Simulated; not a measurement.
BaO3: competing structures

Computed with an electronic-structure code, DFT PBE, scalar-relativistic, plane waves, PAW. All cells share a 420 eV cutoff and Γ-centred k meshes spaced at most about 0.3 Å⁻¹ (about 0.25 or finer for metals, 2π included). Spin is collinear.

Energies over the elements count from the elements' standard structures at the same level (O₂ as a molecule), with no fitted energy shifts.

These are static total energies at zero pressure. Larger cells and other orderings weren't all tried, so the list isn't exhaustive. For metals, differences of a few meV/atom aren't resolved. The magnetic state reached may not be the lowest.

Invented guesses were relaxed alike, and ends that match in structure, energy and magnetic state were merged. ΔE counts from the first row. Coordination counts O atoms around Ba (those within 1.25 times the shortest such distance or 1.15 times the sum of covalent radii; a plus sign parts nearer from farther groups). The ends were matched against large subsets of the Crystallography Open Database and the Materials Project, so a missing match doesn't prove that a structure is unreported.

| # | reached from | type and space group | atoms | Å³/atom | coordination | ΔE (meV/atom) | gap on mesh (eV) | moments | in databases |
| --- | --- | --- | --- | --- | --- | --- | --- | --- | --- |
| 1 | BeFe3 type (Cmmm) | Cmmm (No. 65) | 4 | 22.0 | Ba 2+4 | 0 | 0.00 | parallel, 0.4 μB | no match |
| 2 | Al3Cu type (P4/mmm) | P4/mmm (No. 123) | 4 | 21.6 | Ba 2+8 | 5 | 0.00 | parallel, 0.4 μB | no match |
| 3 | random cell | BiF3 (D0_3), Fm-3m (No. 225) | 4 | 15.6 | Ba 8+6 | 499 | 0.00 | parallel, 1.3 μB | no match |
| 4 | random cell | Pm-3m (No. 221) | 4 | 16.0 | Ba 12 | 563 | 0.00 | parallel, 1.3 μB | no match |
| 5 | Co3Rh type (P-6m2) | P-6m2 (No. 187) | 4 | 18.6 | Ba 8 | 774 | 0.00 | parallel, 1.3 μB | no match |

The first two are tied within the noise. The first: Space group Cmmm (No. 65), orthorhombic, a = 5.977 Å, b = 6.530 Å, c = 4.519 Å. Ba is surrounded by 2 O at 2.26 Å and 4 O at 3.06 Å; around O on a site of symmetry mmm lie 2 Ba at 2.26 Å; O on a site of symmetry mm2 is surrounded by 1 O at 1.32 Å and 2 Ba at 3.06 Å. Its energy over the elements is −0.97 eV/atom. A negative formation energy is needed for stability but isn't enough: competing phases decide. An observed structure of this formula, if there is one, may be missing.

```xyz
4
Lattice="2.9884 -3.2650 0.0000 2.9884 3.2650 0.0000 0.0000 0.0000 4.5195" Properties=species:S:1:pos:R:3 pbc="T T T"
Ba    0.0000    0.0000    2.2597
O     0.0000    0.0000    0.0000
O     2.9884    0.0000    1.6014
O     2.9884    0.0000    2.9181
```

The second: Space group P4/mmm (No. 123), tetragonal, a = 4.374 Å, c = 4.517 Å. Ba has 2 O at 2.26 Å and 8 O at 3.16 Å; O on a site of symmetry 4/mmm is surrounded by 2 Ba at 2.26 Å; around O on a site of symmetry 4mm lies 1 O at 1.32 Å. Counting O atoms around Ba, the first has Ba 2+4 and the second has Ba 2+8. The first and the second both hold O–O pairs. Cells relaxed within their symmetry can be saddle points.

```xyz
4
Lattice="4.3735 0.0000 0.0000 0.0000 4.3735 0.0000 0.0000 0.0000 4.5174" Properties=species:S:1:pos:R:3 pbc="T T T"
Ba    0.0000    0.0000    0.0000
O     0.0000    0.0000    2.2587
O     2.1868    2.1868    0.6594
O     2.1868    2.1868    3.8580
```

Some structure types and database cells were kept out of the candidates from the start, so a known form may be missing.
